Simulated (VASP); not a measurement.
The system is Zr3Ge.

```
Zr Ge
1.0
     0.00000    3.44402    3.44402
     3.44402    0.00000    3.44402
     3.44402    3.44402    0.00000
Zr Ge
3 1
Direct
  0.25000 0.25000 0.25000
  0.75000 0.75000 0.75000
  0.50000 0.50000 0.50000
  0.00000 0.00000 0.00000
```

The cell was built by a generator and needn't be a form met in nature.

* Program: VASP 6.6.1
* Task: relaxation of cell and atoms
* Functional: RPBE
* Potentials or basis: VASP PAW PBE potentials, release 64 (Zr_sv, Ge_d)
* Cutoff: 600 eV
* k mesh: 5 × 5 × 5
* Occupations: fermi-dirac, width 0.05 eV
* Spin: no spin polarisation

At the start: pressure 2.3 GPa; volume 20.43 Å³/atom.

Q: Where does the relaxation end?

A: Over 3 steps the energy falls by 3.3 meV/atom and the volume is 20.89 Å³/atom (+2.3 %); space group Fm-3m (No. 225, to 0.05 Å).

Step by step:
```csv
step,energy change (eV),largest force (eV/Å),pressure (GPa),volume (Å³)
1,0.0000,0.0000,2.34,81.70
2,-0.0026,0.0000,-1.96,85.28
3,-0.0133,0.0000,0.01,83.56
```

Final structure:
```
Zr Ge
1.0
     0.00000    3.46994    3.46994
     3.46994    0.00000    3.46994
     3.46994    3.46994    0.00000
Zr Ge
3 1
Direct
  0.25000 0.25000 0.25000
  0.75000 0.75000 0.75000
  0.50000 0.50000 0.50000
  0.00000 0.00000 0.00000
```

Caveat: the PAW data sets were made with another functional, which shifts forces and pressure a little.

The RPBE cell relaxation behind this (4 atoms in its input) needed 77 s on one MPI rank of Intel Xeon Platinum 8488C (Sapphire Rapids). Launch command: `mpirun -np 1 vasp_std > vasp.out`. The host was shared with other jobs.
